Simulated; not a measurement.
# BaP, a cell with some sites substituted

```
Ba P
1.0
    -0.06595    3.03545    3.02941
     3.05327   -0.06011    3.02357
     3.04396    3.02030   -0.05080
Ba P
1 1
Direct
  0.02750 0.01402 0.98897
  0.49839 0.50207 0.52285
```

Method: a composed functional ({exchange: {pbe: {weight: 1.0, kappa: 0.492, mu: 0.2702}}, correlation: lyp}), no spin polarisation; PAW, plane waves to 420 eV, 5×5×5 (shifted by 0.5, 0, 0 steps) mesh, fermi-dirac occupations (width 0.1354 eV), atoms fixed.

(1) What do density and ELF say about some of the short contacts?

(2) Which atom feels the largest force, and which way?

(3) Is there a gap?

(4) How is the charge shared?

(5) What does the stress say?

Origin: a cell with some sites substituted, so it need not be a known compound. Caveats: many states at the Fermi level without spin polarisation, so a magnetic state may lie lower; the Fermi level lies in a narrow band between gaps, which spin or distortion may split; the k mesh is coarse if the cell is a metal; forces of this functional can be a tenth off on these datasets.

## Answers

(1) Ba–P at 2.93 Å: least valence density 0.25 e/Å³ and ELF 0.26 there. Both are smooth PAW fields, read partly inside the augmentation spheres.

(2) The largest is on P2 (and as large on other atoms): 0.65 eV/Å, components (-0.31, -0.05, 0.57). It makes 150° with the line to a nearest neighbour, Ba1 at 2.93 Å, pointing away from it.

(3) It is a metal, with about 3.6 states/eV a cell as the mean within 0.25 eV of the Fermi level, mostly P p (86 %).

(4) Bader charges in e: Ba +1.16, P -1.16. In the mean Ba gives up most and P takes most.

(5) The pressure is 13.2 GPa (compression positive), so with the atoms held at these fractions the cell would first expand.

Timing: the run behind this (2 atoms in its input) took 17 s of wall time on one thread (processor not recorded). The program was a development build.
